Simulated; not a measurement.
# 5 guesses for K2SnO3 and where they end

All numbers below come from DFT PBE, scalar-relativistic, plane waves, PAW. Settings: cutoff 420 eV, Γ-centred meshes spaced at most about 0.3 Å⁻¹, and about 0.25 Å⁻¹ or finer for metals (2π included), Gaussian smearing. No spin polarisation in the final relaxations.

Each guess was relaxed in cell and atoms at zero pressure, within the symmetry of its start. These are static total energies at zero pressure. Coordination counts O atoms around K and Sn (those within 1.25 times the shortest such distance or 1.15 times the sum of covalent radii, 1.27 where that leaves under three; a plus sign parts nearer from farther groups; the shortest distance is added where it exceeds 1.18 times the sum of covalent radii; a slash parts the counts of unlike sites).

| guess | made from | start group | V start (Å³/atom) | end group | V end (Å³/atom) | coordination at the end | gap on mesh (eV) | E over the lowest end (meV/atom) |
| --- | --- | --- | --- | --- | --- | --- | --- | --- |
| 1 | Y2GeRh3 type | R-3m | 21.0 | R-3m | 15.3 | K 3, Sn 6 | 0 | 153 |
| 2 | Mo2SeS3 type | P3m1 | 18.5 | P3m1 | 20.5 | K 1+3, Sn 3 | 0 | 881 |
| 3 | Al3Ni2Pt type | P4/mmm | 20.0 | ? | ? | ? | ? | ? |
| 4 | Na2CO3 type | P6_3/mmc | 18.8 | P6_3/mmc | 24.9 | K 6/6 from 3.3 Å, Sn 3 | 1.67 | 0 |
| 5 | DyB2Ir3 type | P6/mmm | 20.4 | P6/mmm | 20.1 | K 6, Sn 12 from 3.6 Å | 0 | 1432 |

Guess 3 as it starts:

```
K Sn O
1.0
     3.42412    0.00000    0.00000
     0.00000    3.42412    0.00000
     0.00000    0.00000   10.23713
K Sn O
2 1 3
Cartesian
  0.0000 0.0000 3.4219
  0.0000 0.0000 6.8152
  0.0000 0.0000 0.0000
  1.7121 1.7121 1.8810
  1.7121 1.7121 5.1186
  1.7121 1.7121 8.3561
```

**Question.** Predict the end of this guess and its energy over the lowest end.

**Answer.** It ends in space group P4/mmm (No. 123), with a = 3.014 Å, c = 10.216 Å, 15.5 Å³/atom and no gap. It lies 0.42 eV/atom over the lowest end, above guess 1 and below guess 2. Counting O atoms around K and Sn, this end has K 4+4, Sn 8 from 2.5 Å and the lowest (guess 4) has K 6/6 from 3.3 Å, Sn 3.

```
CELL_PARAMETERS angstrom
3.01385 0.00000 0.00000
0.00000 3.01385 0.00000
0.00000 0.00000 10.21629
ATOMIC_POSITIONS crystal
K 0.00000 0.00000 0.34069
K 0.00000 0.00000 0.65931
Sn 0.00000 0.00000 0.00000
O 0.50000 0.50000 0.12143
O 0.50000 0.50000 0.50000
O 0.50000 0.50000 0.87857
```

The zero of energy is the elements' standard structures at the same level (O₂ as a molecule); no fitted shifts are applied. The references include grey tin.

**Question.** Is the lowest end bound against the elements?

**Answer.** Yes: its formation energy is −1.250 eV/atom. It lies below the elements, which doesn't yet make it stable against other compounds or structures.

Kohn–Sham gaps at this level usually fall short of measured ones. A magnetic state wasn't ruled out in cells without spin, among them P6/mmm. Cells relaxed within their symmetry can be saddle points. The part of the Crystallography Open Database at hand lists K2SnO3 in space group No. 62, which no cell shown has. Some types were kept out of the candidates beforehand, so the set may lack a known form.

Run times: 5 of the runs behind this (PBE cell relaxation; inputs of 6 to 12 atoms) took 62 s to 6.6 min of wall time each (median 2 min), on one thread of Intel Xeon at 2.7 GHz. Launch command: `dft run input.yaml --threads 1 --pin off --max-ram 2560MiB --backend cpu --events-out ev --progress --plain --runs-dir out`. The hosts were shared, so the times are rough. The program was a development build.
